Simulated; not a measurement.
Method: DFT PBE, scalar-relativistic, plane waves, PAW. All cells share a 420 eV cutoff and Γ-centred k meshes spaced at most about 0.3 Å⁻¹ (2π included). No spin polarisation.

These are static total energies at zero pressure.

Compare these two cells of MgZn3Se3S, each relaxed at this level.

A.

```xyz
8
Lattice="4.0492 0.0000 0.0000 -2.0246 3.5067 0.0000 0.0000 0.0000 13.2359" Properties=species:S:1:pos:R:3 pbc="T T T"
Mg    0.0000    0.0000    3.1835
Zn    0.0000    0.0000    9.9587
Zn    2.0246    1.1689    0.0566
Zn    2.0246    1.1689    6.6405
Se    2.0246    1.1689    9.1304
Se    0.0000    0.0000   12.4508
Se    0.0000    0.0000    5.7971
S     2.0246    1.1689    2.4172
```

B.

```xyz
8
Lattice="4.0390 0.0000 0.0000 0.0000 4.0529 0.0000 0.0000 0.0000 11.4609" Properties=species:S:1:pos:R:3 pbc="T T T"
Mg    0.0000    0.0000   11.3403
Zn    2.0195    2.0265    2.8934
Zn    2.0195    2.0265    8.6343
Zn    0.0000    0.0000    5.7661
Se    0.0000    2.0265    4.3374
Se    2.0195    0.0000    7.2057
Se    2.0195    0.0000    1.4662
S     0.0000    2.0265    9.9304
```

**Question.** Which is lower in energy, and by how much?

**Answer.** A is lower, by 11 meV/atom. A has space group P3m1 (No. 156), 23.5 Å³/atom and a gap of 1.50 eV on its mesh; B has space group Pmm2 (No. 25), 23.5 Å³/atom and a gap of 1.51 eV. Counting S or Se atoms around Mg and Zn (for each partner element, those within 1.25 times its shortest distance or 1.15 times the sum of covalent radii, where it is the nearest in units of that sum or under 1.3), A and B both have Mg 4, Zn 4. Both come from invented guesses.

Kohn–Sham gaps at this level usually fall short of measured ones. Cells relaxed within their symmetry can be saddle points.
